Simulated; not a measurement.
Run, EuF$_{3}$

input.yaml

```yaml
crystal:
  lattice:
    - [6.504889, 0.0, 0.0]
    - [0.153574, -4.309125, 0.0]
    - [0.0, 0.0, 14.581495]
  atoms:
    - { symbol: Eu, position: [0.347711, 0.047355, 0.116093] }
    - { symbol: Eu, position: [0.097091, 0.53023, 0.389839] }
    - { symbol: Eu, position: [0.822706, 0.488422, 0.130261] }
    - { symbol: Eu, position: [0.596538, 0.944655, 0.37712] }
    - { symbol: F, position: [0.521953, 0.544468, 0.126039] }
    - { symbol: F, position: [0.993559, 0.092021, 0.376858] }
    - { symbol: F, position: [0.009696, 0.911078, 0.129392] }
    - { symbol: F, position: [0.472553, 0.416991, 0.383717] }
    - { symbol: F, position: [0.169103, 0.364736, 0.033114] }
    - { symbol: F, position: [0.312212, 0.899158, 0.470927] }
    - { symbol: F, position: [0.656525, 0.081086, 0.217929] }
    - { symbol: F, position: [0.830386, 0.608454, 0.277006] }
    - { symbol: F, position: [0.821269, 0.587756, 0.472029] }
    - { symbol: F, position: [0.65538, 0.137039, 0.032701] }
    - { symbol: F, position: [0.300822, 0.897229, 0.272065] }
    - { symbol: F, position: [0.146624, 0.384642, 0.215748] }
kpoints:
  mp_grid: { grid: [3, 4, 1], shift: [0.0, 0.5, 0.0] }
magnetization:
  spin_polarized: false
scf:
  occupations: { method: methfessel_paxton, width: 0.175 }
  lower_state_search: "off"
  max_iter: 200
hamiltonian:
  pseudopotentials: { kind: paw }
  xc: r2scan
basis:
  ecutwfc: 500
  fft_grid_basis: typed
output:
  forces: true
  stress: true
  eigenvalues: true
  bader: true
  populations: true
  elf: true
  write_potential: true
  volumetric_format: npy
  dos:
    e_range: [-12, 8]
    de: 0.05
    projected: { site_lists: { Eu: [Eu], F: [F] } }
    method: { smearing: { sigma: 0.1, scheme: gaussian } }
checkpoint:
  read: saved_state
```

The run starts from an earlier solution of this cell. 

Parts of the output:

```
Eu: projections on atomic orbitals take those of the free atom [Kr 4d10] 4f7 5s2 5p6 5d0 6s2, of charge +0.00 (hamiltonian.pseudopotentials.projection_atoms); the dataset's partial waves leave at most 1.0e-3 of an orbital's norm unspanned inside its sphere
band count auto-derived: 101, from the close of a first SCF at 92 (N_el = 152.0; filled up to band 76; 92 by the electrons, moments and atoms)
Pseudopotentials: kind: paw
Pseudopotential: Eu, paw, valence charge 17, recommended cutoff 500 eV (meta_gga), Eu.paw
Pseudopotential: F, paw, valence charge 7, recommended cutoff 500 eV (meta_gga), F.paw
Functional definition: r2SCAN
  exchange = r2scan_x(k0 = k0, k1 = k1, a1 = a1)
  correlation = r2scan_c
Crystal: 16 atoms, lattice volume = 408.725 Å³
Basis set: ecut = 500 eV, 10363 PW (Γ), exchange–correlation on 192×128×432 points (64 copies of the dense FFT grid, shifted against one another)
Bands: 92, of which v1, the nominal top of the filled ones, is band 76 counted from 1 (75 counted from 0)
Symmetry: 1 space group operations
Space group: P1 (ITA 1), of the structure as read, at distance tolerance 7.4e-5 Å
k-points: 6 of 12 (time reversal used)
Initial density: read from a saved state, or passed on in memory by an earlier SCF of this step, an earlier step, the calling program or the single point that the run made first
Functional: x = r2scan, c = r2scan; τ floored in thin density (d = 2e-4 eV/Å³)
Free energy (F): -44837.1268 eV
Harris-Foulkes:  -44837.1268 eV  (|F-HF|=3.63e-8)
Internal energy: -44837.2765 eV  (E = F + TS)
E sigma→0 (E₀):  -44837.1642 eV
Entropy (-TS):   0.1497 eV (9.357 meV/atom)
Fermi energy:    0.8339 eV
Step filling:    the computed levels leave a gap of 0.2253 eV = 1.3 smearing widths at the electron count; against every level under it full and every level over it empty, smearing changes F+E_penalty+E_count by +91.499 meV and its σ→0 estimate by +54.071 meV
--- Per-component energies (eV) ---
  E_band       = -1507.7009
  E_kinetic    = 3978.0158
  E_local      = -60243.6991  (includes V_loc(G=0)·N_el)
  E_nonlocal   = 2583.6080
  E_hartree    = 27962.1345
  E_xc         = -1677.1305
  E_vxc        = -2357.4210  (∫ρ·V_xc dr)
  E_paw        = -27951.5699  (= ΣΔE_a)
  E_vpaw       = -1551.7726  (= ΣTr[D̂ρ^β])
  E_aug_tail   = 0.0124  (compensation charges beyond the density's cutoff)
  E_vtau       = 159.2881  (kinetic-family band-sum trace: ∫τ·v_τ [+ j·A + Jᵃ·Aᵃ] dr)
  E_ewald      = 10510.6060
  E_core_change = 0.7463  (= ΣΔE_core)
  E_smearing   = 0.1497  (= −TS)
--- Forces (eV/Å), atoms counted from 1 ---
  atom   1  Eu    -0.4692    -0.5179     1.3040
  atom   2  Eu     2.0282    -2.2328    -1.8502
  atom   3  Eu     4.9139     1.7045    -0.1362
  atom   4  Eu    -0.1632     1.2215    -1.3370
  atom   5  F     -3.9830    -1.5088     0.0408
  atom   6  F     -1.8364     2.1801     0.2089
  atom   7  F     -0.1085    -0.2145    -0.5699
  atom   8  F     -0.1754    -0.4777    -0.0663
  atom   9  F     -0.2875    -0.2753    -0.0030
  atom  10  F      0.5241     0.1506    -0.6908
  atom  11  F     -0.3964    -0.2504     0.2168
  atom  12  F     -0.6765    -0.2777     1.9555
  atom  13  F     -0.6531    -0.7175    -0.4015
  atom  14  F     -0.1142     0.6420     0.3845
  atom  15  F      1.2441     0.5286     1.2374
  atom  16  F      0.1532     0.0455    -0.2931
--- Stress (GPa, compression-positive) ---
       -0.0463       1.1047       0.3564
        1.1046       0.3751      -0.3504
        0.3562      -0.3503      -4.2778
  P = ⅓ Tr σ = -1.3163 GPa (-13.163 kbar)
--- Löwdin populations: 16 sites ---
  site symbol       q [e]
     0     Eu     15.6742
     1     Eu     15.7013
     2     Eu     15.7048
     3     Eu     15.5987
     4      F      7.2747
     5      F      7.3394
     6      F      7.3759
     7      F      7.3586
     8      F      7.4367
     9      F      7.4635
    10      F      7.4290
    11      F      7.3824
    12      F      7.4331
    13      F      7.4774
    14      F      7.4334
    15      F      7.4449
  spilling = 0.0031 (of n_electrons = 152.0000)
--- Bader charges: 16 sites ---
  site symbol  charge [e]  shift [e]
     0     Eu      2.3124     0.0009
     1     Eu      2.2726     0.0000
     2     Eu      2.3301     0.0005
     3     Eu      2.3375     0.0007
     4      F     -0.7391     0.0010
     5      F     -0.7600     0.0003
     6      F     -0.7675     0.0004
     7      F     -0.7716     0.0003
     8      F     -0.7669     0.0001
     9      F     -0.7836     0.0003
    10      F     -0.7861     0.0002
    11      F     -0.7674     0.0003
    12      F     -0.7734     0.0001
    13      F     -0.7898     0.0003
    14      F     -0.7726     0.0002
    15      F     -0.7747     0.0002
```

Absolute energies hang on the potentials; compare differences alone.

Origin: a slab in vacuum, so it need not be a known compound. Caveats: the exchange-correlation potential is rough where the density is thin; no spin polarisation, so a magnetic state may lie lower; open f shell without moments; the k mesh is coarse if the cell is a metal; atoms or cell far from equilibrium; wide smearing; stress is the mean over slab and vacuum.

The run behind this (16 atoms in its input) took 6.3 min on one thread (processor not recorded). The program was a development build.
